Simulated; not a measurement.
Computed with DFT PBE, scalar-relativistic, plane waves, PAW, and for the lanthanide a 4f-in-core norm-conserving potential. All cells share a 690 eV cutoff and Γ-centred k meshes spaced at most about 0.3 Å⁻¹ (about 0.25 or finer for metals, 2π included). No spin polarisation in the final relaxations.

These are static total energies at zero pressure. All come from trial cells, and lower structures may exist.

Problem. Which of these relaxed structures of SmHf3As is the lowest in energy?
A.

```
CELL_PARAMETERS angstrom
5.62707 0.00000 0.00000
-2.81353 4.87318 0.00000
0.00000 0.00000 5.61186
ATOMIC_POSITIONS crystal
Sm 0.00000 0.00000 0.50000
Hf 0.50000 0.00000 0.00000
Hf 0.00000 0.50000 0.00000
Hf 0.50000 0.50000 0.00000
As 0.00000 0.00000 0.00000
```

B.

```
CELL_PARAMETERS angstrom
5.06626 0.00000 0.00000
0.00000 5.06626 0.00000
0.00000 0.00000 5.06626
ATOMIC_POSITIONS crystal
Sm 0.00000 0.00000 0.00000
Hf 0.50000 0.50000 0.00000
Hf 0.00000 0.50000 0.50000
Hf 0.50000 0.00000 0.50000
As 0.50000 0.50000 0.50000
```

C.

```
CELL_PARAMETERS angstrom
3.94599 0.00000 0.00000
0.00000 3.94599 0.00000
0.00000 0.00000 8.24907
ATOMIC_POSITIONS crystal
Sm 0.50000 0.50000 0.00000
Hf 0.00000 0.00000 0.67904
Hf 0.00000 0.00000 0.32096
Hf 0.50000 0.50000 0.50000
As 0.00000 0.00000 0.00000
```

Solution. C. It has space group P4/mmm (No. 123); the next, B, with the antiperovskite type, space group Pm-3m (No. 221), lies 214 meV/atom higher. Counting Hf or Sm atoms around As (for each partner element, those within 1.25 times its shortest distance or 1.15 times the sum of covalent radii, where it is the nearest in units of that sum or under 1.3), the lowest and the next both have As 6.

These runs have no spin–orbit coupling, which can matter for Hf. Cells relaxed within their symmetry can be saddle points. Some structure types and database cells were kept out of the candidates from the start, so a known form may be missing.

The lanthanide is trivalent by construction, without f bands, f moments or other valences.

Cost: 3 of the runs behind this (PBE cell relaxation; inputs of 5 atoms) took 2.3 to 5.2 min of wall time each, on one thread of Arm Neoverse V2. Launch command: `dft run input.yaml --threads 1 --pin off --max-ram 2560MiB --backend cpu --events-out ev --progress --plain --runs-dir out`. The hosts were shared, and the program was a development build.
